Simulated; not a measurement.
Computed with DFT PBE, scalar-relativistic, plane waves, PAW. All cells share a 420 eV cutoff and Γ-centred k meshes spaced at most about 0.3 Å⁻¹ (about 0.25 or finer for metals, 2π included). Cells run with spin keep no moment; the others have no spin polarisation.

Temperature and zero-point effects are left out.

Two forms of SrGe₂Mo₂ were relaxed alike.

A.

Space group P4/mmm (No. 123). a = 4.915 Å, b = 4.915 Å, c = 6.083 Å, α = 90.00°, β = 90.00°, γ = 90.00°
```json
{"atom": "Sr", "site": "1c", "symmetry": "4/mmm", "x": "0.5000", "y": "0.5000", "z": "0.0000"}
{"atom": "Ge", "site": "1d", "symmetry": "4/mmm", "x": "0.5000", "y": "0.5000", "z": "0.5000"}
{"atom": "Ge", "site": "1b", "symmetry": "4/mmm", "x": "0.0000", "y": "0.0000", "z": "0.5000"}
{"atom": "Mo", "site": "2e", "symmetry": "mmm.", "x": "0.0000", "y": "0.5000", "z": "0.5000"}
```

B.

Space group P4/mmm (No. 123). a = 3.647 Å, b = 3.647 Å, c = 10.326 Å, α = 90.00°, β = 90.00°, γ = 90.00°
| atom | site | symmetry | x | y | z |
| --- | --- | --- | --- | --- | --- |
| Sr | 1d | 4/mmm | 0.5000 | 0.5000 | 0.5000 |
| Ge | 2h | 4mm | 0.5000 | 0.5000 | 0.8035 |
| Mo | 2f | mmm. | 0.5000 | 0.0000 | 0.0000 |

Question: Which is lower in energy, and by how much?

Answer: B is lower, by 98 meV/atom. A has space group P4/mmm (No. 123), 29.4 Å³/atom and no gap on its mesh; B has space group P4/mmm (No. 123), 27.5 Å³/atom and no gap. The denser one is the lower, and pressure would at first widen the difference. Even the lower one lies +0.44 eV/atom against the reference forms of the elements (uncorrected), so neither is stable at this level. In A, around Sr lie 2 Ge at 3.04 Å; Ge on its first site is surrounded by 4 Mo at 2.46 Å and 2 Sr at 3.04 Å; around Mo lie 4 Ge at 2.46 Å; 1 more site not described. In B, Sr has 2 Ge at 3.13 Å and 4 Sr at 3.65 Å; Ge is surrounded by 4 Mo at 2.73 Å and 1 Sr at 3.13 Å; around Mo lie 4 Mo at 2.58 Å and 4 Ge at 2.73 Å. Both come from invented guesses. The lowest form computed isn't among them: it has space group P4/mmm (No. 123), 21.1 Å³/atom and lies 0.37 eV/atom below the best shown.

Cells relaxed within their symmetry can be saddle points. Some structure types and database cells were kept out of the candidates from the start, so a known form may be missing.
